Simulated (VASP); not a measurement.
# BP in VASP: single point with PBEsol+D4

Aim: the single point of BP with PBEsol+D4.

Everything below comes from runs of VASP 6.6.1. Logs are shortened: lines on timing, memory, paths and dates and some standing lists are left out, and cuts for length are marked.

### Step 1. The structure

The cell holds a slab with vacuum, 2 atoms: a = 3.196 Å, b = 3.196 Å, c = 21.400 Å, α = 90.00°, β = 90.00°, γ = 120.00°.

The cell was built by a generator and needn't be a form met in nature.

### Step 2. Single point, PBEsol+D4

INCAR reads:

```
PREC = Accurate
ENCUT = 520
EDIFF = 1E-6
ISMEAR = 0
SIGMA = 0.04
LREAL = False
LASPH = True
NELM = 100
ALGO = Normal
ISIF = 2
LWAVE = False
LCHARG = False
LDIPOL = True
IDIPOL = 3
DIPOL = 0.5 0.5 0.650
GGA = PS
IVDW = 13
NBANDS = 11
```

KPOINTS reads:

```
Automatic mesh
0
Gamma
  12 12 1
```

POSCAR reads:

```
BP
1.0
    3.1955473549      0.0000000000      0.0000000000
   -1.5977736775      2.7674251884      0.0000000000
    0.0000000000      0.0000000000     21.4000000000
B P
1 1
Direct
    0.3333333333      0.6666666667      0.6507980183
    0.0000000000      0.0000000000      0.6497674390
```

Potentials or basis: VASP PAW PBE potentials, release 64 (B, P).

On the command line:

```
$ cat potpaw_PBE.64/B/POTCAR potpaw_PBE.64/P/POTCAR > POTCAR
$ mpirun -np 1 vasp_std > vasp.out
```

OUTCAR:

```text
PREC = Accurate
   ENCUT = 520
   EDIFF = 1E-6
   ISMEAR = 0
   LREAL = False
   LASPH = True
   NELM = 100
   ISIF = 2
   GGA = PS
   IVDW = 13

 ion  position               nearest neighbor table
   1  0.333  0.667  0.651-   2 1.85   2 1.85   2 1.85
   2  0.000  0.000  0.650-   1 1.85   1 1.85   1 1.85

  LATTYP: Found a hexagonal cell.
 ALAT       =     3.1955473549
 C/A-ratio  =     6.6968182985

  Lattice vectors:

 A1 = (   3.1955473549,   0.0000000000,   0.0000000000)
 A2 = (  -1.5977736775,   2.7674251884,   0.0000000000)
 A3 = (   0.0000000000,   0.0000000000,  21.4000000000)

Analysis of symmetry for initial positions (statically):
=====================================================================
 Subroutine PRICEL returns:
 Original cell was already a primitive cell.

 Routine SETGRP: Setting up the symmetry group for a
 hexagonal supercell.

 Subroutine GETGRP returns: Found  6 space group operations
 (whereof  6 operations were pure point group operations)
 out of a pool of 24 trial point group operations.

The static configuration has the point symmetry C_3v.

Analysis of symmetry for dynamics (positions and initial velocities):
=====================================================================
 Subroutine PRICEL returns:
 Original cell was already a primitive cell.

 Routine SETGRP: Setting up the symmetry group for a
 hexagonal supercell.

 Subroutine GETGRP returns: Found  6 space group operations
 (whereof  6 operations were pure point group operations)
 out of a pool of 24 trial point group operations.

The dynamic configuration has the point symmetry C_3v.

 Subroutine INISYM returns: Found  6 space group operations
 (whereof  6 operations are pure point group operations),
 and found     1 'primitive' translations

----------------------------------------------------------------------------------------

                                     Primitive cell

  volume of cell :     189.2496

  direct lattice vectors                    reciprocal lattice vectors
     3.195547355  0.000000000  0.000000000     0.312935435  0.180673357  0.000000000
    -1.597773677  2.767425188  0.000000000     0.000000000  0.361346715  0.000000000
     0.000000000  0.000000000 21.400000000     0.000000000  0.000000000  0.046728972

  length of vectors
     3.195547355  3.195547355 21.400000000     0.361346715  0.361346715  0.046728972

  position of ions in fractional coordinates (direct lattice)
     0.333333333  0.666666667  0.650798018
     0.000000000  0.000000000  0.649767439

  ion indices of the primitive-cell ions
   primitive index   ion index
                 1           1
                 2           2

----------------------------------------------------------------------------------------

 KPOINTS: Automatic mesh

Automatic generation of k-mesh.
 Grid dimensions read from file:
 generate k-points for:   12   12    1

 Generating k-lattice:

  Cartesian coordinates                     Fractional coordinates (reciprocal lattice)
     0.026077953  0.015056113  0.000000000     0.083333333  0.000000000  0.000000000
     0.000000000  0.030112226  0.000000000     0.000000000  0.083333333  0.000000000
     0.000000000  0.000000000  0.046728972     0.000000000  0.000000000  1.000000000

  Length of vectors
     0.030112226  0.030112226  0.046728972

  Shift w.r.t. Gamma in fractional coordinates (k-lattice)
     0.000000000  0.000000000  0.000000000

 Subroutine IBZKPT returns following result:
 ===========================================

 Found     19 irreducible k-points:

 Following reciprocal coordinates:
            Coordinates               Weight
  0.000000  0.000000  0.000000      1.000000
  0.083333 -0.000000  0.000000      6.000000
  0.166667  0.000000  0.000000      6.000000
  0.250000  0.000000  0.000000      6.000000
  0.333333  0.000000  0.000000      6.000000
  0.416667  0.000000  0.000000      6.000000
[... 11 lines left out ...]
  0.333333  0.250000  0.000000     12.000000
  0.333333  0.333333  0.000000      2.000000
   k-points           NKPTS =     19   k-points in BZ     NKDIM =     19   number of bands    NBANDS=     11
   number of dos      NEDOS =    301   number of ions     NIONS =      2
   total plane-waves  NPLWV =  92160
   dimension x,y,z NGX =    24 NGY =   24 NGZ =  160
   dimension x,y,z NGXF=    48 NGYF=   48 NGZF=  320
   ions per type =               1   1
   NGX,Y,Z   is equivalent  to a cutoff of  12.49, 12.49, 12.43 a.u.
   NGXF,Y,Z  is equivalent  to a cutoff of  24.97, 24.97, 24.86 a.u.
 SYSTEM =  unknown system
   PREC   = accura    normal or accurate (medium, high low for compatibility)
   ISTART =      0    job   : 0-new  1-cont  2-samecut
   ICHARG =      2    charge: 1-file 2-atom 10-const
   ISPIN  =      1    spin polarized calculation?
   LNONCOLLINEAR =      F non collinear calculations
   LSORBIT =      F    spin-orbit coupling
   LASPH  =      T    aspherical Exc in radial PAW
   ENCUT  =  520.0 eV  38.22 Ry    6.18 a.u.   5.94  5.94 39.79*2*pi/ulx,y,z
   NELM   =    100;   NELMIN=  2; NELMDL= -5     # of ELM steps
   EDIFF  = 0.1E-05   stopping-criterion for ELM
   LREAL  =      F    real-space projection
   EDIFFG = 0.1E-04   stopping-criterion for IOM
   NSW    =      0    number of steps for IOM
   IBRION =     -1    ionic relax: 0-MD 1-quasi-New 2-CG
   NFREE  =      0    steps in history (QN), initial steepest desc. (CG)
   ISIF   =      2    stress and relaxation
   ISYM   =      2    0-nonsym 1-usesym 2-fastsym
   POTIM  = 0.5000    time-step for ionic-motion
   TEBEG  =    0.0;   TEEND  =   0.0 temperature during run
   PSTRESS=    0.0 pullay stress
   NELECT =       8.0000    total number of electrons
   NUPDOWN=      -1.0000    fix difference up-down
   EMIN   =  10.00;   EMAX   =-10.00  energy-range for DOS
   EFERMI =   0.00;   METHOD = LEGACY
   ISMEAR =     0;   SIGMA  =   0.04  broadening in eV -4-tet -1-fermi 0-gaus
   EFERMI_NEDOS =   21; number of points for ismear=-14 and -15
   IALGO  =     38    algorithm
   IMIX   =      4    mixing-type and parameters
     AMIX     =   0.40;   BMIX     =  1.00
     AMIX_MAG =   1.60;   BMIX_MAG =  1.00
  volume/ion in A,a.u.               =      94.62       638.56
  Fermi-wavevector in a.u.,A,eV,Ry     =   0.570287  1.077685  4.424980  0.325227
  Thomas-Fermi vector in A             =   1.610277
   LORBIT       =      0    0 simple, 1 ext, 2 COOP (PROOUT), +10 PAW based schemes
   GGA     = PS    functional components
   LHFCALC =     F    Hartree Fock is set to
   AEXX    =    0.0000 exact exchange contribution
   IVDW    =    13    specifies the selected vdW correction
   LEPSILON=     F    determine dielectric tensor
   LRPA    =     F    only Hartree local field effects (RPA)
 non-spin polarized calculation
 Gauss-broadening in eV      SIGMA  =   0.04
  energy-cutoff  :      520.00
  volume of cell :      189.25
 maximum number of plane-waves:      5136
 NGX is ok and might be reduce to    24
   NGX = 11   NGY = 11   NGZ = 79

 dipolmoment           0.000000      0.000000     -0.000000 electrons x Angstroem

 number of electron       8.0000000 magnetization

 dipolmoment           0.000000      0.000000      0.000578 electrons x Angstroem

 Free energy of the ion-electron system (eV)
  ---------------------------------------------------
  ext. energy  EPLUGINS =         0.00000000
  ---------------------------------------------------
  free energy    TOTEN  =       -12.71075022 eV

  energy without entropy =      -12.71075022  energy(sigma->0) =      -12.71075022

 E-fermi :  -3.4455     XC(G=0):  -2.0200

 val. band max:       -3.6439532233   @ k =   0.3333   0.3333   0.0000
 cond. band min:      -2.7776582709   @ k =   0.3333   0.3333   0.0000
 fundamental gap:      0.8662949524
 Fermi energy:        -3.4454623135

 k-point     1 :       0.0000    0.0000    0.0000
  band No.  band energies     occupation
      1     -17.3938      2.00000
      2      -7.8791      2.00000
      3      -5.2504      2.00000
      4      -5.2504      2.00000
      5       0.1771      0.00000
      6       1.0420      0.00000
      7       1.0420      0.00000
      8       1.3534      0.00000
      9       1.5615      0.00000
     10       2.1748      0.00000
     11       2.4538      0.00000

 k-point     2 :       0.0833   -0.0000    0.0000
  band No.  band energies     occupation
      1     -17.2868      2.00000
      2      -7.7628      2.00000
      3      -5.7901      2.00000
      4      -5.4608      2.00000
      5       0.2932      0.00000
      6       0.8618      0.00000
      7       1.4816      0.00000
      8       1.4870      0.00000
      9       1.7032      0.00000
     10       2.5832      0.00000
     11       2.6041      0.00000

 k-point     3 :       0.1667    0.0000    0.0000
  band No.  band energies     occupation
      1     -16.9685      2.00000
      2      -7.4165      2.00000
      3      -7.0642      2.00000
      4      -5.9449      2.00000
      5       0.3419      0.00000
      6       0.7775      0.00000
      7       1.8849      0.00000
      8       2.1132      0.00000
      9       2.6478      0.00000
     10       2.9698      0.00000
     11       3.1525      0.00000

 k-point     4 :       0.2500    0.0000    0.0000
  band No.  band energies     occupation
      1     -16.4496      2.00000
      2      -8.5919      2.00000
      3      -6.8503      2.00000
      4      -6.4726      2.00000
      5      -0.0814      0.00000
      6       1.3577      0.00000
      7       1.5501      0.00000
      8       2.5659      0.00000
      9       2.7937      0.00000
     10       3.6625      0.00000
     11       3.8793      0.00000

 k-point     5 :       0.3333    0.0000    0.0000
  band No.  band energies     occupation
      1     -15.7586      2.00000
      2     -10.1012      2.00000
      3      -6.9070      2.00000
      4      -6.0917      2.00000
      5      -0.4603      0.00000
      6      -0.0988      0.00000
      7       2.2714      0.00000
      8       3.4870      0.00000
      9       3.7436      0.00000
     10       4.5894      0.00000
     11       4.7993      0.00000
[... 141 lines left out ...]
 k-point    16 :       0.4167    0.1667    0.0000
  band No.  band energies     occupation
      1     -14.2999      2.00000
      2     -11.7925      2.00000
      3      -8.6761      2.00000
      4      -4.3804      2.00000
      5      -2.2814      0.00000
      6       1.2379      0.00000
      7       3.8657      0.00000
      8       4.4812      0.00000
      9       5.5732      0.00000
     10       6.5691      0.00000
     11       6.8148      0.00000

 k-point    17 :       0.2500    0.2500    0.0000
  band No.  band energies     occupation
      1     -14.7714      2.00000
      2     -10.8229      2.00000
      3      -9.0800      2.00000
      4      -4.9630      2.00000
      5      -1.3901      0.00000
      6       2.5601      0.00000
      7       3.4950      0.00000
      8       3.5626      0.00000
      9       4.3331      0.00000
     10       5.1704      0.00000
     11       5.2489      0.00000

 k-point    18 :       0.3333    0.2500    0.0000
  band No.  band energies     occupation
      1     -14.1579      2.00000
      2     -11.4826      2.00000
      3      -9.5521      2.00000
      4      -4.1565      2.00000
      5      -2.3086      0.00000
      6       2.8841      0.00000
      7       3.0313      0.00000
      8       4.4505      0.00000
      9       5.5558      0.00000
     10       6.4378      0.00000
     11       6.5954      0.00000

 k-point    19 :       0.3333    0.3333    0.0000
  band No.  band energies     occupation
      1     -13.8950      2.00000
      2     -11.5410      2.00000
      3     -10.0040      2.00000
      4      -3.6440      2.00000
      5      -2.7777      0.00000
      6       2.6564      0.00000
      7       3.7454      0.00000
      8       4.8351      0.00000
      9       6.0731      0.00000
     10       7.1325      0.00000
     11       7.2399      0.00000

------------------------ aborting loop because EDIFF is reached ----------------------------------------

 vacuum level on the upper side and lower side of the slab       (xc-potential included)        -0.080        -0.091

  DFT-D4 for vdW energy calculation

  Edisp (eV):   -0.13941

  FORCE on cell =-STRESS in cart. coord.  units (eV):
  Direction    XX          YY          ZZ          XY          YZ          ZX
  --------------------------------------------------------------------------------------
  -------------------------------------------------------------------------------------
  Total       0.01218     0.01218    -0.01115    -0.00000     0.00000    -0.00000
  in kB       0.10308     0.10308    -0.09442    -0.00000     0.00000    -0.00000
  external pressure =        0.04 kB  Pullay stress =        0.00 kB

 VOLUME and BASIS-vectors are now :
 -----------------------------------------------------------------------------
  energy-cutoff  :      520.00
  volume of cell :      189.25
      direct lattice vectors                 reciprocal lattice vectors
     3.195547355  0.000000000  0.000000000     0.312935435  0.180673357  0.000000000
    -1.597773677  2.767425188  0.000000000     0.000000000  0.361346715  0.000000000
     0.000000000  0.000000000 21.400000000     0.000000000  0.000000000  0.046728972

 POSITION                                       TOTAL-FORCE (eV/Angst)
 -----------------------------------------------------------------------------------
     -0.00000      1.84495     13.92708        -0.000000      0.000000     -0.058534
      0.00000      0.00000     13.90502         0.000000      0.000000      0.058534
 -----------------------------------------------------------------------------------
    total drift:                                0.000000     -0.000000     -0.000045

  FREE ENERGIE OF THE ION-ELECTRON SYSTEM (eV)
  ---------------------------------------------------
  free  energy   TOTEN  =       -12.8501637636 eV

  energy  without entropy=      -12.8501637636  energy(sigma->0) =      -12.85016376

 vacuum level on the upper side and lower side of the slab         1.394         1.382
```

It took 50 s on 1 thread of Intel Xeon Platinum 8488C (Sapphire Rapids), shared host; peak memory 0.29 GiB.

Results:

```
Free energy                : -12.8502 eV
Largest force              : 0.059 eV/Å
Band gap on the k mesh     : 0.87 eV, direct
Dispersion energy per atom : -0.070 eV
```

Forces on the atoms (eV/Å):
```
B    0.000  0.000 -0.059
P    0.000  0.000  0.059
```

Levels at points of the mesh, in eV from the valence-band top:
```tsv
k point	band 1	band 2	band 3	band 4	band 5	band 6	band 7	band 8
(0.00, 0.00, 0.00)	-13.75	-4.24	-1.61	-1.61	3.82	4.69	4.69	5.00
(0.50, 0.00, 0.00)	-10.91	-8.37	-3.64	-1.08	1.43	2.86	7.92	8.89
```

Caveat: the PAW data sets were made with another functional, which shifts forces and pressure a little. A hybrid or GW would open this gap; PBEsol tends to underestimate it.
